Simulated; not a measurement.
## Kick test of a cell of RbAlH4

The cell was found from a structure generator's guess, not taken from experiment.

Computed with DFT PBE, scalar-relativistic, plane waves, PAW. Plane waves to 420 eV, a k mesh through Γ of 8×8×6 on the computed 6-atom cell and Gaussian smearing (0.02 eV); no spin polarisation.

The cell below (6 atoms, space group P4/mmm (No. 123)) is relaxed within its symmetry.

```
CELL_PARAMETERS angstrom
3.66044 0.00000 0.00000
0.00000 3.66044 0.00000
0.00000 0.00000 5.76627
ATOMIC_POSITIONS crystal
Rb 0.50000 0.50000 0.50000
Al 0.00000 0.00000 0.00000
H 0.00000 0.00000 0.71044
H 0.50000 0.00000 0.00000
H 0.00000 0.50000 0.00000
H 0.00000 0.00000 0.28956
```

For the test a repeat of it with 12 atoms (edges 3.66, 3.66, 11.53 Å) was strained at random (σ = 1.5 % a component), the atoms were moved at random (σ = 0.10 Å), and all was relaxed again on a coarse 4×4×1 mesh (in the run’s order of axes) with 0.10 eV smearing, with no symmetry imposed.

Question: What happens?

Answer: It returns, within 1 meV/atom of the unmoved cell on that mesh and with the same symmetry when read at 0.1 Å. So it is stable against the distortions that fit this cell and that this random move excites. Modes that don't fit the cell aren't tested.

Wall-clock times, where recorded: PBE single point (12 atoms), 1.9 s; PBE cell relaxation (2 runs, 6 to 12 atoms), 23 to 27 s each. They ran on one thread of Arm Neoverse V1. Each time covers all that its run computed. The hosts were shared, so the times are rough. The program was a development build.
